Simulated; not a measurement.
## FeP, relaxation

Input:

```yaml
crystal:
  lattice:
    - [2.46051903, 2.46051903, 0.0]
    - [-2.46051903, 2.46051903, 0.0]
    - [0.0, 0.0, 4.92103805]
  atoms:
    - { symbol: Fe, position: [0.0, 0.0, 0.0], spin: 4.0 }
    - { symbol: Fe, position: [0.5, 0.5, 0.5], spin: -4.0 }
    - { symbol: P, position: [0.0, 0.0, 0.5] }
    - { symbol: P, position: [0.5, 0.5, 0.0] }
kpoints:
  mp_grid: { grid: [7, 7, 5], shift: [0, 0, 0] }
magnetization:
  spin_polarized: true
scf:
  occupations: { method: fermi_dirac }
  lower_state_search: "off"
hamiltonian:
  pseudopotentials: { kind: paw }
  xc: pbe
basis:
  ecutwfc: 420
  fft_grid_basis: typed
relax:
  max_steps: 60
  cell: { p_target: 0.0 }
  f_tol: 0.03
output:
  forces: true
  stress: true
  eigenvalues: true
  bader: true
  populations: true
  elf: true
  write_potential: true
  volumetric_format: npy
  dos:
    e_range: [-12, 8]
    de: 0.05
    projected: { site_lists: { Fe: [Fe], P: [P] } }
  write_density: true
checkpoint:
  read: saved_state
```

The command:

```bash
dft run input.yaml --threads 2 --pin off --max-ram 4096MiB --backend cpu --events-out ev --progress --plain --runs-dir out
```

Origin of the cell: a known structure type with other elements, at an estimated volume, so it need not be a known compound.

The smearing width isn't typed, so it takes its default of 0.1 eV.

The saved state is a converged single point of the same cell. Its moments changed on the way.

Steps («new basis» is an SCF on plane waves selected anew at the same cell):

| step | ΔF (meV/atom) | max force component (eV/Å) | P (GPa) | volume (Å³) | SCF iterations | step was |
| --- | --- | --- | --- | --- | --- | --- |
| 1 | 0.0 | 0.000 | -11.19 | 59.59 | 9 | accepted |
| 2 | -54.6 | 0.000 | -6.22 | 55.67 | 11 | accepted |
| 3 | -71.1 | 0.000 | 1.96 | 51.43 | 11 | accepted |
| 4 | -72.3 | 0.000 | -0.22 | 52.39 | 9 | accepted |
| 5 | -72.3 | 0.000 | 0.00 | 52.29 | 7 | accepted |
| 6 | -71.8 | 0.000 | 0.02 | 52.29 | 9 | new basis |

Step 1, with forces in eV/Å:

```xyz
4
Lattice="2.461 2.461 0.000 -2.461 2.461 0.000 0.000 0.000 4.921" Properties=species:S:1:pos:R:3:forces:R:3 pbc="T T T" step=1
Fe    0.000    0.000    0.000    0.000    0.000    0.000
Fe    0.000    2.461    2.461    0.000    0.000    0.000
P     0.000    0.000    2.461    0.000    0.000    0.000
P     0.000    2.461    0.000    0.000    0.000    0.000
```

Step 2, with forces in eV/Å:

```xyz
4
Lattice="2.407 2.407 0.000 -2.407 2.407 0.000 0.000 0.000 4.804" Properties=species:S:1:pos:R:3:forces:R:3 pbc="T T T" step=2
Fe    0.000    0.000    0.000    0.000    0.000    0.000
Fe    0.000    2.407    2.402    0.000    0.000    0.000
P     0.000    0.000    2.402    0.000    0.000    0.000
P     0.000    2.407    0.000    0.000    0.000    0.000
```

Step 3, with forces in eV/Å:

```xyz
4
Lattice="2.350 2.350 0.000 -2.350 2.350 0.000 0.000 0.000 4.657" Properties=species:S:1:pos:R:3:forces:R:3 pbc="T T T" step=3
Fe    0.000    0.000    0.000    0.000    0.000    0.000
Fe    0.000    2.350    2.328    0.000    0.000    0.000
P     0.000    0.000    2.328    0.000    0.000    0.000
P     0.000    2.350    0.000    0.000    0.000    0.000
```

Step 4, with forces in eV/Å:

```xyz
4
Lattice="2.362 2.362 0.000 -2.362 2.362 0.000 0.000 0.000 4.696" Properties=species:S:1:pos:R:3:forces:R:3 pbc="T T T" step=4
Fe    0.000    0.000    0.000    0.000    0.000    0.000
Fe    0.000    2.362    2.348    0.000    0.000    0.000
P     0.000    0.000    2.348    0.000    0.000    0.000
P     0.000    2.362    0.000    0.000    0.000    0.000
```

Step 6, with forces in eV/Å:

```xyz
4
Lattice="2.361 2.361 0.000 -2.361 2.361 0.000 0.000 0.000 4.691" Properties=species:S:1:pos:R:3:forces:R:3 pbc="T T T" step=6
Fe    0.000    0.000    0.000    0.000    0.000    0.000
Fe    0.000    2.361    2.345    0.000    0.000    0.000
P     0.000    0.000    2.345    0.000    0.000    0.000
P     0.000    2.361    0.000    0.000    0.000    0.000
```

```yaml
Free_energy_lowered_by: 71.8 meV/atom
Volume_change: -12.25 %
Final_pressure: 0.02 GPa
Relaxation_steps_listed: 6
Formation_energy_elements_under_the_same_functional_gases_as_molecules_uncorrected: -0.004 eV/atom
Site_moments_at_the_end_small_spheres_which_read_low: Fe1 +1.9, Fe2 -1.9 μB
Total_moment: 0.00 μB
```

Caveats: the magnetic state was chosen at the start cell and may not be the lowest after relaxing; the relaxation held the start's symmetry, so the end may be a saddle point.

It ran for 49 s on 2 threads of Arm Neoverse V1 (shared host), peak memory 0.4 GiB, from a saved density.
